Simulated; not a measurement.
# A series in volume per atom on ScAs

All results are calculated. Plane-wave density functional theory, PAW datasets, Gaussian smearing 0.05 eV: one cell in which all forces lie under 0.002 eV/angstrom; stress (xx yy zz yz xz xy) and pressure positive in compression; site moments are of spin alone; formation energy from the elements run alike, uncorrected.

Cell of the first row (space group Fm-3m, No. 225):
```
ScAs
1.0
      0.0000     2.7047     2.7047
      2.7047     0.0000     2.7047
      2.7047     2.7047     0.0000
Sc As
1 1
Direct
  0.50000 0.50000 0.50000
  0.00000 0.00000 0.00000
```

Settings of every row: paw set soft_2; functional PBE; spin treatment spin-orbit; moment partition gaussian weights; spin axis none; wave cutoff 420 eV; k mesh 10x10x10; SCF start atoms; lower state search light; symmetry use detected.

Atom first moment, atom hubbard u: 0 on all atoms.

Limits: only this magnetic order was tried.

```csv
row,volume per atom (Å³),formation energy (eV per atom),pressure (GPa),energy above relaxed cell (meV per atom)
1,19.786,-1.3718,3.763,9.42
2,20.198,?,?,?
3,20.61,-1.3812,-0.001,0
4,20.661,-1.3812,-0.209,0.03
5,20.744,-1.381,-0.544,0.22
6,21.022,-1.3791,-1.622,2.09
7,21.434,-1.3731,-3.091,8.16
8,22.053,-1.3573,-5.040,23.93
```

Question: what formation energy and pressure should row 2 give?

Worked fit of formation energy. Take u = (V_r/V)^(2/3) − 1 with V_r = 20.744 Å³ an atom, which is twice the finite (Eulerian) strain; such expansions in the strain, on which the Birch-Murnaghan equation of state is built, carry the rest volume and the bulk modulus. The shown rows have u = 0.03202, 0.00433, 0.00268, 0, -0.00884, -0.02158, -0.03997. Least squares give formation energy = −1.381 − 0.104 × u + 12.224 × u² eV per atom; a straight line predicts inner rows, each left out in turn, worse (root mean square 0.0052 against 3e-05 eV per atom). All shown rows lie on it to the printed digit. The withheld row has u = 0.01794, so the fit gives −1.381 − 0.104 × (0.01794) + 12.224 × (0.01794)² = -1.3789 eV per atom.

The calculation gave -1.3789 eV per atom. The fit meets it to the printed digit.

Worked fit of pressure. Take u = (V_r/V)^(2/3) − 1 with V_r = 20.744 Å³ an atom, which is twice the finite (Eulerian) strain; such expansions in the strain, on which the Birch-Murnaghan equation of state is built, carry the rest volume and the bulk modulus. The shown rows have u = 0.03202, 0.00433, 0.00268, 0, -0.00884, -0.02158, -0.03997. Least squares give pressure = −0.5451 + 124.543 × u + 307.83 × u² + 138 × u³ GPa; a parabola predicts inner rows, each left out in turn, worse (root mean square 0.0018 against 0.0011 GPa). The rows lie off it by 0.000, -0.001, 0.000, 0.001, 0.000, 0.000, 0.000. The pressure vanishes at u = 0.0043, or V = 20.61 Å³ an atom, and there the bulk modulus at fixed shape and fractions is B = −V dP/dV = (2/3)(1 + u) dP/du = 85.2 GPa. The withheld row has u = 0.01794, so the fit gives −0.5451 + 124.543 × (0.01794) + 307.83 × (0.01794)² + 138 × (0.01794)³ = 1.789 GPa.

The calculation gave 1.788 GPa. The fit lies 0.001 GPa (0.011 % of the column's range) above it, one unit of the last digit.

The other values of row 2: energy above relaxed cell 2.29 meV per atom.

Timing: 8 timed runs behind this (PBE single point with spin-orbit coupling; inputs of 2 atoms) took 3.8 to 4.6 s of wall time each (median 3.9 s), on 4 threads of Intel Xeon Platinum 8259CL (Skylake/Cascade Lake). Launch command: `dft run input.yaml --threads 4 --pin off --max-ram 7168MiB --backend cpu --events-out ev --progress --plain --runs-dir out`. The hosts were shared with other jobs. The program was a development build.
